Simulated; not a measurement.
PtS2 in the CdCl2 structure, relaxed with r2SCAN+rVV10, was run under altered settings. All numbers are computed, without spin polarisation but where a row says otherwise.

```yaml
crystal:
  lattice:
    - [1.76444, 1.01870, 5.52305]
    - [-1.76444, 1.01870, 5.52305]
    - [0.00000, -2.03740, 5.52305]
  atoms:
    - { symbol: Pt, position: [0.00000, 0.00000, 0.00000] }
    - { symbol: S, position: [0.25830, 0.25830, 0.25830] }
    - { symbol: S, position: [0.74170, 0.74170, 0.74170] }
```

The base run's other keys:
```yaml
kpoints:
  mp_grid: { grid: [4, 4, 4] }
hamiltonian:
  xc: hse06
scf:
  occupations: { method: fixed }
  n_extra_bands: 4
```

It takes 18 iterations with 1171 plane waves at 420 eV and 13 k points, and leaves a mean stress of -0.82 GPa. The gap over this mesh is 1.756 eV. It ran on 4 threads of Arm Neoverse V1, with other jobs on the host.

Outcomes, with energy and stress as changes against the base:
```csv
setting,outcome,ΔF (meV/atom),Δ mean stress (GPa),gap on the mesh (eV),iterations,wall time
"PBE hybrid, exx coeff 0.4, omega 0.5 1/Å",converged,–,-0.5,1.575,21,11 s
"PBE hybrid, exx coeff 0.15, omega 0.2078 1/Å",converged,–,+1.7,1.505,15,9.1 s
"PBE hybrid, exx coeff 1.5, omega 0.3 1/Å",refused,–,–,–,–,0.02 s
"PBE hybrid, exx coeff 0.5, omega 0.5 1/Å",converged,–,-1.7,1.694,24,11 s
scf.mixing.preconditioner: kerker,converged,0.0,0.0,1.756,17,9.5 s
basis.xc_grid: 1,converged,0.0,0.0,1.756,18,9.7 s
```
A dash marks a value that wasn't obtained or can't be compared. Stress is positive in compression. The base took 9.9 s.

- PBE hybrid, exx coeff 0.4, omega 0.5 1/Å. That is 40 % exact exchange, screened with ω = 0.5 1/Å, against HSE06's 25 % screened at 0.208 1/Å. The mean stress moves by -0.5 GPa and the gap on the mesh by -0.181 eV (to 1.575). Totals of different functionals aren't comparable.
- PBE hybrid, exx coeff 0.15, omega 0.2078 1/Å. That is 15 % exact exchange, screened with ω = 0.2078 1/Å, against HSE06's 25 % screened at 0.208 1/Å. The mean stress moves by +1.7 GPa and the gap on the mesh by -0.251 eV (to 1.505). Totals of different functionals aren't comparable.
- PBE hybrid, exx coeff 1.5, omega 0.3 1/Å. The input is refused before any iteration. Error: invalid value for `hamiltonian.xc.exx.coeff`: must be finite and in (0, 1]; got 1.5
- PBE hybrid, exx coeff 0.5, omega 0.5 1/Å. That is 50 % exact exchange, screened with ω = 0.5 1/Å, against HSE06's 25 % screened at 0.208 1/Å. The mean stress moves by -1.7 GPa and the gap on the mesh by -0.062 eV (to 1.694). Totals of different functionals aren't comparable.

Within 1 meV an atom, 0.1 GPa and 0.005 eV of the base stay: scf.mixing.preconditioner: kerker; basis.xc_grid: 1.

No spin-orbit coupling is included; it can move band edges with weight on the heavy atoms by tenths of an eV.

The stress of a hybrid is loosely converged in these runs.

The meshes of the hybrids are coarse, so their gaps aren't converged to the digits shown.
